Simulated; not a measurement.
A relaxation computed with an electronic-structure code, from input to last step.

```yaml
crystal:
  lattice:
    - [0.0, 2.7106295834, 2.7106295834]
    - [2.7106295834, 0.0, 2.7106295834]
    - [2.7106295834, 2.7106295834, 0.0]
  atoms:
    - { symbol: Li, position: [0.0, 0.0, 0.0] }
    - { symbol: Be, position: [0.5, 0.5, 0.5] }
    - { symbol: Be, position: [0.25, 0.25, 0.25] }
    - { symbol: Be, position: [0.75, 0.75, 0.75] }
basis:
  ecutwfc: 420
kpoints:
  mp_grid: { grid: [6, 6, 6] }
hamiltonian:
  xc: pbe
scf:
  occupations: { method: gaussian, width: 0.1 }
  lower_state_search: "off"
output:
  forces: true
  stress: true
  eigenvalues: true
relax:
  adjacent_minimum: "off"
  f_tol: 0.04
  max_steps: 70
  cell: { stress_tol: 0.4 }
```

```bash
dft run input.yaml --threads 1 --pin off --max-ram 2560MiB --backend cpu --events-out ev --progress --plain --runs-dir out
```

Computed with an electronic-structure code, DFT PBE, scalar-relativistic, plane waves, PAW.

Of 4 frames 4 are shown, positions in Å and forces in eV/Å; the SCF threshold varies from step to step. Steps run on the plane waves of an earlier cell, with a Pulay correction in the pressure. The basis is chosen afresh for the last frame, the zero of the energies, and at times for earlier ones too; energy and pressure step there, also at an unchanged geometry.

```xyz
4
Lattice="0.0000 2.7106 2.7106 2.7106 0.0000 2.7106 2.7106 2.7106 0.0000" Properties=species:S:1:pos:R:3:forces:R:3 pbc="T T T" step=1 free_energy_over_end_meV_per_atom=29.73 pressure_GPa=-8.20
Li    0.0000    0.0000    0.0000    0.0000    0.0000    0.0000
Be    2.7106    2.7106    2.7106    0.0000    0.0000    0.0000
Be    1.3553    1.3553    1.3553    0.0000    0.0000    0.0000
Be    4.0659    4.0659    4.0659    0.0000    0.0000    0.0000
4
Lattice="0.0000 2.6336 2.6336 2.6336 0.0000 2.6336 2.6336 2.6336 0.0000" Properties=species:S:1:pos:R:3:forces:R:3 pbc="T T T" step=2 free_energy_over_end_meV_per_atom=1.64 pressure_GPa=-2.26
Li    0.0000    0.0000    0.0000    0.0000    0.0000    0.0000
Be    2.6336    2.6336    2.6336    0.0000    0.0000    0.0000
Be    1.3168    1.3168    1.3168    0.0000    0.0000    0.0000
Be    3.9503    3.9503    3.9503    0.0000    0.0000    0.0000
4
Lattice="0.0000 2.6064 2.6064 2.6064 0.0000 2.6064 2.6064 2.6064 0.0000" Properties=species:S:1:pos:R:3:forces:R:3 pbc="T T T" step=3 free_energy_over_end_meV_per_atom=-0.13 pressure_GPa=0.36
Li    0.0000    0.0000    0.0000    0.0000    0.0000    0.0000
Be    2.6064    2.6064    2.6064    0.0000    0.0000    0.0000
Be    1.3032    1.3032    1.3032    0.0000    0.0000    0.0000
Be    3.9095    3.9095    3.9095    0.0000    0.0000    0.0000
4
Lattice="0.0000 2.6064 2.6064 2.6064 0.0000 2.6064 2.6064 2.6064 0.0000" Properties=species:S:1:pos:R:3:forces:R:3 pbc="T T T" step=4 free_energy_over_end_meV_per_atom=0.00 pressure_GPa=0.34
Li    0.0000    0.0000    0.0000    0.0000    0.0000    0.0000
Be    2.6064    2.6064    2.6064    0.0000    0.0000    0.0000
Be    1.3032    1.3032    1.3032    0.0000    0.0000    0.0000
Be    3.9095    3.9095    3.9095    0.0000    0.0000    0.0000
```

The start puts this composition into another compound's structure type, which needn't suit it. At the end the space group is Fm-3m (tolerance 0.05 Å).

The run took 1.5 s on 1 thread of Intel(R) Xeon(R) 6975P-C (Granite Rapids), on a shared host, peak memory 0.31 GiB.

The k mesh is coarse.